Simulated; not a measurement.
This log comes from an electronic-structure code, run on an ordered 8-atom cell of AlIn₃N₄ on the zincblende lattice (Cm). The geometry is the r2SCAN minimum.

Structure:
```xyz
8
Lattice="5.6791 -1.7032 0.0058 5.6791 1.7032 0.0058 -1.0266 0.0000 5.8524" Properties=species:S:1:pos:R:3 pbc="T T T"
Al    0.0006    0.0000   -0.0098
In    5.1651    0.0000    2.9293
In    2.1064    0.0000    4.4503
In    8.2160    0.0000    1.4051
N     6.0930    0.0000    0.9159
N    -0.0502    0.0000    4.1951
N     8.4792    0.0000    5.5433
N     3.0544    0.0000    2.5551
```

What the program printed (shortened):
```
scf.n_extra_bands = 6 over 31 filled bands (N_el = 62.0): the run solves 37 bands
Crystal: 8 atoms, lattice volume = 113.240 Å³
Basis set: ecut = 420 eV, 2209 PW (Γ)
Symmetry: 2 space group operations
Space group: Cm (ITA 8)
k-points: 78 of 256 (time reversal used)
preconditioner: auto → Resta (q_TF=auto, 2.468 Å⁻¹)  ε∞=4.9  [insulator: Δε(μ)=0.266 eV  σ=0.020 eV  ℏωp=27.5 eV]
SCF converged after 6 iterations
Free energy (F): -18868.576169 eV
Fermi energy:    9.391455 eV
--- Forces (eV/Å), atoms counted from 1 ---
  atom   1  Al      0.05328      0.00000      0.05719
  atom   2  In      0.04317      0.00000    -0.02520
  atom   3  In    -0.04092      0.00000    -0.00640
  atom   4  In    -0.04435      0.00000    -0.01330
  atom   5  N     -0.04405      0.00000    -0.05448
  atom   6  N     -0.01015      0.00000      0.02906
  atom   7  N       0.04113      0.00000      0.00815
  atom   8  N       0.00189      0.00000      0.00497
--- Stress (GPa, compression-positive) ---
        4.054801       0.000000      -0.006415
        0.000000       4.019683       0.000000
       -0.006437       0.000000       4.020338
  P = ⅓ Tr σ = 4.0316 GPa (40.316 kbar)
--- Band table (eV; the first three rows and the last of 78) ---
  k-point 0: bands = […, 7.8375, 8.2160, 8.5000, 8.9747, 9.1551, 9.2575, 9.5167, 12.7841, 13.7972, 14.2434, …]
  k-point 1: bands = […, 7.6346, 7.9502, 8.0111, 8.4067, 8.9054, 9.0564, 10.7085, 13.0234, 13.7145, 14.5044, …]
  k-point 2: bands = […, 7.3095, 8.1586, 8.2175, 8.5109, 8.5949, 8.6680, 11.9557, 12.1457, 14.4433, 14.7832, …]
  k-point 77: bands = […, 7.4305, 7.8093, 7.9210, 7.9287, 8.6680, 8.9368, 12.4533, 12.6728, 13.1527, 13.8051, …]
```

Question: Reconstruct the input, leaving the band path aside.

Answer:
```yaml
crystal:
  # lattice and atoms as above
kpoints:
  mp_grid: { grid: [8, 8, 4] }
hamiltonian:
  xc: pbe
scf:
  occupations: { method: fermi_dirac, width: 0.02 }
  n_extra_bands: 6
output:
  forces: true
  stress: true
  eigenvalues: true
```
There is no exchange loop, so no exact exchange. The compression on the r2SCAN cell fits PBE, which tends to larger cells. A single point prints forces and stress when the output block asks for them. Close relatives of this functional can't be ruled out from these lines alone. Keys that only write grids to files are left aside. Not every key shows in the log; this is the file that was used.

Run as `dft run input.yaml --threads 2 --pin off --max-ram 18432MiB --backend cpu --events-out ev --progress --plain --runs-dir out`. Wall time 20 s on 2 threads of AMD EPYC 7R13 Processor (Zen 3), on a shared host, load about 1.3 per core; peak host memory 0.74 GiB.

No spin polarisation. The prototype was imposed, so other structures may be more stable.

Spin-orbit coupling is left out, which matters wherever the heavy atoms make up the band edges.
